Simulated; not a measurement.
The calculation used DFT PBE, scalar-relativistic, plane waves, PAW. All cells share a 420 eV cutoff and Γ-centred k meshes spaced at most about 0.3 Å⁻¹ (about 0.25 or finer for metals, 2π included). No spin polarisation.

Temperature and zero-point effects are left out.

Problem. Which of these relaxed structures of Sb₃As is the lowest in energy?
A.

```
Sb As
1.0
     4.99978    0.00000    0.00000
    -2.49989    4.32993    0.00000
     0.00000    0.00000   10.09529
Sb As
6 2
Direct
  0.00000 0.00000 0.25000
  0.00000 0.00000 0.75000
  0.33333 0.66667 0.54771
  0.66667 0.33333 0.04771
  0.33333 0.66667 0.95229
  0.66667 0.33333 0.45229
  0.33333 0.66667 0.25000
  0.66667 0.33333 0.75000
```

B.

```
Sb As
1.0
     6.30481    0.00000    0.00000
    -3.15241    5.46013    0.00000
     0.00000    0.00000    3.06577
Sb As
3 1
Direct
  0.50000 0.00000 0.50000
  0.00000 0.50000 0.50000
  0.50000 0.50000 0.50000
  0.00000 0.00000 0.00000
```

Solution. A. The other, B, lies 94 meV/atom higher. Forms: A P6_3/mmc; B P6/mmm. Counting Sb atoms around As (those within 1.25 times the shortest such distance or 1.15 times the sum of covalent radii; a plus sign parts nearer from farther groups; the shortest distance is added where it is long for a bond): A has As 5+6; B has As 12 from 3.5 Å. A holds Sb–Sb nets (shortest 3.04 Å); in B the shortest Sb–Sb distance is 3.07 Å, near bonding range too. Both come from invented guesses. The lowest form computed isn't among them: it has space group P-6m2 (No. 187), 27.7 Å³/atom and lies 104 meV/atom below the best shown. Even the lowest of the cells shown lies +0.29 eV/atom against the elements.

Spin–orbit coupling, which can matter for Sb, is left out. Cells relaxed within their symmetry can be saddle points. Some types were kept out of the candidates beforehand, so the set may lack a known form.
